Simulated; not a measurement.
input.yaml

```yaml
crystal:
  lattice:
    - [-1.7934065524, 1.7934065524, 1.7934065524]
    - [1.7934065524, -1.7934065524, 1.7934065524]
    - [1.7934065524, 1.7934065524, -1.7934065524]
  atoms:
    - { symbol: Hg, position: [0.0, 0.0, 0.0] }
hamiltonian:
  xc: rpbe
  pseudopotentials:
    kind: paw
    paw:
      Hg: "pseudopotentials/Hg.paw"
basis:
  ecutwfc: 420
  fft_grid_basis: typed
kpoints:
  mp_grid: { grid: [12, 12, 12], shift: [0, 0, 0] }
magnetization:
  spin_polarized: false
scf:
  occupations: { method: fermi_dirac, width: 0.1 }
relax:
  max_steps: 60
  f_tol: 0.01
  cell: {}
output:
  write_density: true
  write_potential: true
  elf: true
  volumetric_format: npy
```

Output

```
Engine: dft, x86_64-unknown-linux-gnu
Pseudopotentials: kind: paw
Pseudopotential: Hg, paw, valence charge 20, recommended cutoff 420 eV (normal) 
Functional definition: RPBE
  parameter kappa = 0.804
  parameter beta = 0.06672455060314922
  exchange = rpbe_x(kappa = kappa, mu = beta*pi^2/3)
  correlation = pbe_c(beta = beta)
Crystal: 1 atoms, lattice volume = 23.073 Å³
Basis set: ecut = 420 eV, 429 PW (Γ), exchange–correlation on 48×48×48 points (8 copies of the dense FFT grid, shifted against one another)
Bands: 14, of which v1, the nominal top of the filled ones, is band 10 counted from 1 (9 counted from 0)
Symmetry: 48 space group operations
Space group: Im-3m (ITA 229), of the structure as read, at distance tolerance 2.8e-5 Å
k-points: 72 of 1728
Non-local potential: Hg, projectors of the file, l = 0: 3, l = 1: 2, l = 2: 2, l = 3: 1
PAW form: soft (Blöchl's): semilocal exchange-correlation on the pseudo side does not see the compensation charge
PAW frozen core: Hg, regenerated for the run's functional, and the local potential with it (the file was generated under x = pbe(κ = 0.804, μ = 0.2195149727645171), c = pbe(β = 0.06672455060314922))
PAW one-centre angular grid: Hg, 590 points (default); XC on 64 Gauss nodes
Initial density: superposition of atomic densities (neutral atoms: chi_scale 0, normalization atom), corrected by the library's trained network
Initial wavefunctions: pseudopotential atomic-orbital guess
Functional: x = rpbe, c = pbe(β = 0.06672455060314922)
SCF iter   1: F=—  HF=-13827.924195 eV  |F-HF|=—  |Δ(HF+E_count)|=         —  Δρ=3.60e-3  dr2=3.73e-3  ethr=1.77e-3  ⟨swp⟩=4.8  Hψ=5102  notcnv=0
SCF iter   2: F=—  HF=-13827.923552 eV  |F-HF|=—  |Δ(HF+E_count)|=   6.42e-4  Δρ=1.09e-3  dr2=1.27e-4  ethr=1.87e-5  ⟨swp⟩=2.6  Hψ=2064  notcnv=0
SCF iter   3: F=—  HF=-13827.923539 eV  |F-HF|=—  |Δ(HF+E_count)|=   1.34e-5  Δρ=3.83e-4  dr2=2.32e-5  ethr=6.35e-7  ⟨swp⟩=2.6  Hψ=1640  notcnv=0
SCF iter   4: F=—  HF=-13827.923546 eV  |F-HF|=—  |Δ(HF+E_count)|=   7.16e-6  Δρ=1.04e-4  dr2=1.73e-6  ethr=1.16e-7  ⟨swp⟩=2.1  Hψ=1310  notcnv=0
iter 5 did not close the SCF: its close was put off for the readings that it lacked (scf_convergence_deferred on its scf_iter line)
SCF iter   5: F=-13827.923547 eV  HF=-13827.923547 eV  |F-HF|=1.79e-8  |Δ(HF+E_count)|=   1.05e-6  Δρ=1.39e-5  dr2=2.66e-8  ethr=8.64e-9  ⟨swp⟩=2.5  Hψ=1449  notcnv=0
SCF iter   6: F=-13827.923547 eV  HF=-13827.923547 eV  |F-HF|=6.55e-11  |Δ(HF+E_count)|=   2.01e-8  Δρ=9.80e-7  dr2=1.29e-10  ethr=1.33e-10  ⟨swp⟩=4.4  Hψ=4949  notcnv=0
SCF 1 converged in 6 iterations: F = -13827.923547 eV  dr2 = 1.29e-10
...
SCF iter   5: F=—  HF=-13828.317414 eV  |F-HF|=—  |Δ(HF+E_count)|=   1.88e-3  Δρ=3.18e-5  dr2=1.85e-6  ethr=1.09e-7  ⟨swp⟩=2.9  Hψ=1795  notcnv=0
SCF iter   6: F=—  HF=-13828.317638 eV  |F-HF|=—  |Δ(HF+E_count)|=   2.24e-4  Δρ=1.95e-6  dr2=8.01e-9  ethr=9.24e-9  ⟨swp⟩=2.3  Hψ=1563  notcnv=0
SCF iter   7: F=—  HF=-13828.317638 eV  |F-HF|=—  |Δ(HF+E_count)|=   9.32e-8  Δρ=5.39e-7  dr2=4.63e-10  ethr=4.00e-11  ⟨swp⟩=2.4  Hψ=1472  notcnv=0
SCF iter   8: F=—  HF=-13828.317638 eV  |F-HF|=—  |Δ(HF+E_count)|=   2.59e-9  Δρ=7.59e-8  dr2=1.70e-11  ethr=2.32e-12  ⟨swp⟩=2.0  Hψ=1441  notcnv=0
SCF iter   9: F=-13828.317638 eV  HF=-13828.317638 eV  |F-HF|=1.27e-11  |Δ(HF+E_count)|=  1.49e-10  Δρ=2.03e-8  dr2=9.63e-13  ethr=1.00e-12  ⟨swp⟩=5.9  Hψ=3721  notcnv=0
SCF 31 converged in 9 iterations: F = -13828.317638 eV  dr2 = 9.63e-13
relax step  31: F+E_penalty+E_count = -13828.31763783 eV  Δ(F+E_penalty+E_count) = -9.806e-4 eV  max|allowed force component| = 0.000e0 eV/Å  Δτ_max = 0.0000 Å  P = +0.011 GPa  Ω = 103.130 Å³  stress off target by 1.11e-2 GPa  SCF on the basis re-selected at this cell (its energy is not comparable with the rows above)  (9 SCF iters)
basis re-selected at this cell: Δ(F+E_penalty+E_count) = -9.806e-4 eV, ΔP = +0.006 GPa vs the last step (what re-selecting the basis moved, of the pressure what is left beyond the Pulay correction that the steps carried, after the strain that the cell walked since its last selection, with what the two solves' SCF thresholds leave and, on support functions, any second-order correction that the steps lacked; it is no measure of the basis error at this ecutwfc). This SCF's stress stands 1.11e-2 GPa from its target on what of the cell is left free (relax.cell.stress_tol is 5.00e-2 GPa) and its largest allowed force component is 0.00e0 eV/Å (relax.f_tol is 1.00e-2 eV/Å): within both
SCF converged after 9 iterations
Free energy (F): -13828.317638 eV
Harris-Foulkes:  -13828.317638 eV  (|F-HF|=1.27e-11)
Internal energy: -13828.317638 eV  (E = F + TS)
E sigma→0 (E₀):  -13828.317638 eV
Fermi energy:    0.075303 eV
--- Per-component energies (eV) ---
  E_band       = -659.160932
  E_kinetic    = 605.794788
  E_local      = -4471.743627  (includes V_loc(G=0)·N_el)
  E_nonlocal   = 72.317158
  E_hartree    = 1920.806177
  E_xc         = -220.517489
  E_vxc        = -261.176921  (∫ρ·V_xc dr)
  E_paw        = -9961.053623  (= ΣΔE_a)
  E_vpaw       = -445.965597  (= ΣTr[D̂ρ^β])
  E_aug_tail   = 0.000946  (compensation charges beyond the density's cutoff)
  E_ewald      = -1773.864573
  E_core_change = -0.057394  (= ΣΔE_core)
  E_smearing   = -0.000000  (= −TS)
  E_closure    = -0.000000  (closes the sum)
  Σ components = -13828.317638   (vs F -13828.317638, Δ=0.00e0)
--- Forces (eV/Å), atoms counted from 1 ---
  atom   1  Hg     0.00000000     0.00000000    -0.00000000
  max |Σ_I F_I| component: 1.54e-32 eV/Å
--- Stress (GPa, compression-positive) ---
        0.011053      -0.000000      -0.000000
       -0.000000       0.011053      -0.000000
       -0.000000      -0.000000       0.011053
  P = ⅓ Tr σ = 0.0111 GPa (0.111 kbar)
--- Band table (eV; the first three rows and the last of 72) ---
  k-point 0: bands = ["-113.5555", "-62.0453", "-62.0453", "-62.0453", "-5.5162", "-5.5162", "-5.5162", "-5.4917", "-5.4917", "-2.9894", "5.5374", "5.5374", "5.5374", "5.9778"]
  k-point 1: bands = ["-113.5555", "-62.0453", "-62.0453", "-62.0453", "-5.5167", "-5.5153", "-5.5135", "-5.4923", "-5.4918", "-2.9545", "4.8598", "5.4406", "5.5142", "6.6037"]
  k-point 2: bands = ["-113.5555", "-62.0453", "-62.0453", "-62.0453", "-5.5182", "-5.5132", "-5.5060", "-5.4938", "-5.4920", "-2.8543", "4.0335", "5.2059", "5.4498", "7.0988"]
  k-point 71: bands = ["-113.5555", "-62.0453", "-62.0453", "-62.0453", "-5.5200", "-5.5200", "-5.4787", "-5.4787", "-5.4787", "-1.9544", "3.3413", "3.3413", "3.3413", "6.0360"]
--- Relaxed structure (26 steps of the walk, 25 accepted, 5 SCFs on fresh bases) ---
  F+E_penalty+E_count = -13828.31763783 eV   max|allowed force component| = 0.000e0 eV/Å   (the final SCF, on the basis selected at the relaxed cell)
  cell:  # Å, volume = 103.1297 Å³
    - [-2.954209259846912, 2.9542092598469125, 2.954209259846912]
    - [2.954209259846912, -2.9542092598469125, 2.954209259846912]
    - [2.954209259846912, 2.9542092598469125, -2.954209259846912]
  atoms:
    - { symbol: Hg, position: [0.0, 0.0, 0.0] }
```

Cost: the RPBE relaxation behind this took 29 s of wall time on 2 threads of AMD EPYC 7R32 (Zen 2). The host was shared with other jobs. The program was a development build.
